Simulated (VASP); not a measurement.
SnS: band structure with HF

SnS:

```
Sn S
1.0
     3.66318    0.00000    0.00000
     0.00000    3.66318    0.00000
     0.00000    0.00000    3.66318
Sn S
1 1
Direct
  0.00000 0.00000 0.00000
  0.50000 0.50000 0.50000
```

The cell was built by a generator and needn't be a form met in nature.

- Program: VASP 6.6.1
- Task: band structure
- Functional: HF
- Potentials or basis: VASP PAW PBE potentials, release 64 (Sn_d, S)
- Cutoff: 520 eV
- k mesh: 4 × 4 × 4
- Occupations: fermi-dirac, width 0.05 eV
- Spin: no spin polarisation
- Grid for exact exchange (PRECFOCK): Fast
- Exchange at q = 0: truncated
- Further INCAR settings: ALGO = Normal; EDIFF = 1e-06; NBANDS = 17

| Item | Value |
| --- | --- |
| Pressure | -1.5 GPa |
| Band gap along the path | none (metal or under the smearing width) |

Levels at the corners of the path, in eV from the Fermi level:
```
point  band 6  band 7  band 8  band 9  band 10  band 11  band 12  band 13  band 14  band 15
    Γ  -21.34   -9.66   -5.44   -5.44    -5.44     8.46     8.46    10.46    10.46    10.46
    X  -20.03  -13.75   -4.09   -4.09     0.88     2.66     6.81     6.81    10.92    12.26
    X  -20.03  -13.75   -4.09   -4.09     0.88     2.66     6.81     6.81    10.92    12.26
    M  -19.19  -10.06   -9.12   -9.12    -3.71     7.79     7.79     9.38    10.83    13.11
    M  -19.19  -10.06   -9.12   -9.12    -3.71     7.79     7.79     9.38    10.83    13.11
    Γ  -21.34   -9.66   -5.44   -5.44    -5.44     8.46     8.46    10.46    10.46    10.46
    Γ  -21.34   -9.66   -5.44   -5.44    -5.44     8.46     8.46    10.46    10.46    10.46
    R  -18.77   -7.65   -6.71   -6.71    -6.71    -0.88    -0.88    -0.88    18.78    18.78
    R  -18.77   -7.65   -6.71   -6.71    -6.71    -0.88    -0.88    -0.88    18.78    18.78
    X  -20.03  -13.75   -4.09   -4.09     0.88     2.66     6.81     6.81    10.92    12.26
    M  -19.19  -10.06   -9.12   -9.12    -3.71     7.79     7.79     9.38    10.83    13.11
    R  -18.77   -7.65   -6.71   -6.71    -6.71    -0.88    -0.88    -0.88    18.78    18.78
```

It took 8.7 min on 1 thread of Intel(R) Xeon(R) 6975P-C (Granite Rapids), with other jobs on the host, peak memory 0.19 GiB.

Caveat: the k mesh is coarse (spacing up to 0.43 Å⁻¹), so the values aren't converged, least of all with exact exchange; the PAW data sets were made with another functional, which shifts forces and pressure a little; spin-orbit coupling is left out, which moves the levels of the heavy elements.
